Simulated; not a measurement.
Guessed and relaxed cells of CuMo7

The guess for CuMo7 was proposed by analogy with related compounds (Cmmm, No. 65). Its size is a guess.

POSCAR.start

```
Cu Mo
1.0
     1.57500   -2.22500    0.00000
     1.57500    2.22500    0.00000
     0.00000    0.00000   17.80000
Cu Mo
1 7
Direct
  0.00000 0.00000 0.00000
  0.50000 0.50000 0.37500
  0.00000 0.00000 0.50000
  0.50000 0.50000 0.62500
  0.50000 0.50000 0.87500
  0.50000 0.50000 0.12500
  0.00000 0.00000 0.75000
  0.00000 0.00000 0.25000
```

The calculation used DFT PBE, scalar-relativistic, plane waves, PAW. Cutoff 420 eV, Gaussian smearing, Γ-centred meshes. Cell and atoms relax first on a coarse mesh, the cell is then made exact in the group found at 0.06 to 0.08 Å, and last on a converged mesh; the steps can't lower the symmetry of their start. No spin polarisation.

POSCAR.end

```
Cu Mo
1.0
     1.58377   -2.19784    0.00000
     1.58377    2.19784    0.00000
     0.00000    0.00000   17.69579
Cu Mo
1 7
Cartesian
  0.0000 0.0000 0.0000
  1.5838 0.0000 6.5905
  0.0000 0.0000 8.8479
  1.5838 0.0000 11.1053
  1.5838 0.0000 15.5672
  1.5838 0.0000 2.1286
  0.0000 0.0000 13.3558
  0.0000 0.0000 4.3400
```

The symmetry stays Cmmm (No. 65). The volume per atom shrinks by 1.3 %, from 15.6 to 15.4 Å³. The shortest distance goes from 2.73 Å (Cu–Mo, Cu–Cu and Mo–Mo) to 2.65 Å (Cu–Mo).

* Volume per atom: 15.40 Å³
* Density: 9.91 g/cm³
* Energy over the elements: +0.07 eV/atom
* Gap on the 12×12×2 mesh of the 8-atom cell: 0 eV (a metal)

The zero of energy is the elements' standard structures at the same level; no fitted shifts are applied. It can't be a ground state, since the elements alone are lower.

The last run used Gaussian smearing of 0.10 eV. A later test with randomly moved atoms came back to the same energy, though modes that don't fit the test's cell weren't probed.

Wall time of the runs with 8 atoms in the input, where recorded: PBE single point, 29 s; PBE cell relaxation (2 runs), 45 s to 3.2 min each. They ran on one thread of Intel Xeon at 2.7 GHz. Launch command: `dft run input.yaml --threads 1 --pin off --max-ram 2560MiB --backend cpu --events-out ev --progress --plain --runs-dir out`. The times give a sense of scale, and aren't a controlled comparison. The hosts were shared, and the program was a development build.
